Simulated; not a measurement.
An input (plane waves, PAW) for CaB6-type GdB6 that has something wrong with it:

```yaml
crystal:
  lattice:
    - [4.1101708679, 0.0, 0.0]
    - [0.0, 4.1101708679, 0.0]
    - [0.0, 0.0, 4.1101708679]
  atoms:
    - { symbol: Gd, position: [0.0, 0.0, 0.0], spin: 7.0 }
    - { symbol: B, position: [0.199147801, 0.5, 0.5] }
    - { symbol: B, position: [0.800852199, 0.5, 0.5] }
    - { symbol: B, position: [0.5, 0.5, 0.199147801] }
    - { symbol: B, position: [0.5, 0.5, 0.800852199] }
    - { symbol: B, position: [0.5, 0.199147801, 0.5] }
    - { symbol: B, position: [0.5, 0.800852199, 0.5] }
basis:
  ecutwfc: 420
  ecutrho_ratio: 4
kpoints:
  mp_grid: { grid: [6, 6, 6] }
hamiltonian:
  xc: pbe
  hubbard: { sites: [{ species: Gd, l: f, u_eff: 6.0 }] }
scf:
  max_iter: 80
output:
  forces: true
  stress: true
magnetization:
  spin_polarized: true
```

Launched as:
```sh
dft run input.yaml --threads 4 --pin off --max-ram 8192MiB --backend cpu --events-out ev --progress --plain --runs-dir out
```

**Question.** What is wrong with it?

**Answer.** No occupation method. Against the sound input: scf.occupations: {"method": "gaussian", "width": 0.05} → null (the cap on iterations is only a precaution).

What the program printed:

```
Error: YAML parse error: `scf.occupations.method` is required: fixed only where the cell keeps a band gap throughout the run, explicit beside scf.occupations.values (under evaluate: without them), else a smearing such as fermi_dirac (scf.occupations.width is optional; its entry in the input reference gives the default)
```

The input was refused before any iteration. Cost: 0.03 s on 4 threads of Arm Neoverse V1, with other jobs on the host, peak memory 0.023 GiB. The run before the change (PBE+U (U_eff = 6 eV on Gd 4f), 420 eV, 6×6×6 mesh) gave:

| run | P (GPa) | gap on the mesh (eV) | cell moment (μB) | largest force component (eV/Å) |
| --- | --- | --- | --- | --- |
| sound | 0.0 | metal | 7.13 | 0.001 |

The two runs also differ in their start: the sound one had the moments 7.75, 0.00, 0.00, 0.00, 0.00, 0.00, 0.00 μB typed, and went on from the state of an earlier run.

The start was a prototype's sites filled with these elements; the Crystallography Open Database holds the compound in this structure.

Of that run: The run wasn't fully tested for a lower electronic state. Only parallel moments were tried, so the real magnetic order may be another.
